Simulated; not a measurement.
Kick test of a cell of ReS2

It was reached by relaxing an invented guess, and it needn't be the stable form of this composition.

The calculation used DFT PBE, scalar-relativistic, plane waves, PAW. Cutoff 420 eV; k points 14×14×14 on the computed 3-atom cell (Γ-centred); Gaussian smearing, width 0.10 eV; collinear spin from starting moments 0.4 0.0 0.0 μB.

The cell below (3 atoms, space group Fm-3m (No. 225)) is relaxed within its symmetry.

```
Re S
1.0
     0.00000    2.88133    2.88133
     2.88133    0.00000    2.88133
     2.88133    2.88133    0.00000
Re S
1 2
Cartesian
  0.0000 0.0000 0.0000
  1.4407 1.4407 1.4407
  4.3220 4.3220 4.3220
```

For the test a repeat of it with 6 atoms (edges 4.07, 4.07, 7.06 Å) was strained at random (σ = 1.5 % a component), the atoms were moved at random (σ = 0.05 Å), and all was relaxed again on a coarse 6×6×6 mesh (in the run’s order of axes) with 0.20 eV smearing, with no symmetry imposed.

These runs have no spin–orbit coupling, which can matter for Re.

Question: Is the structure stable against such a distortion?

Answer: It returns, within 1 meV/atom of the unmoved cell on that mesh and with the same symmetry when read at 0.1 Å (R-3m at 0.01 Å, so small strains and shifts remain). No instability shows in this cell; modes of other wave vectors, which need another repeat, aren't tested.

Wall-clock times, where recorded: PBE single point (6 atoms), 6 s; PBE cell relaxation (2 runs, 3 to 6 atoms), 68 s to 3.3 min each. They ran on one thread of Arm Neoverse V1. The times give a sense of scale, and aren't a controlled comparison. The hosts were shared with other jobs. The program was a development build.
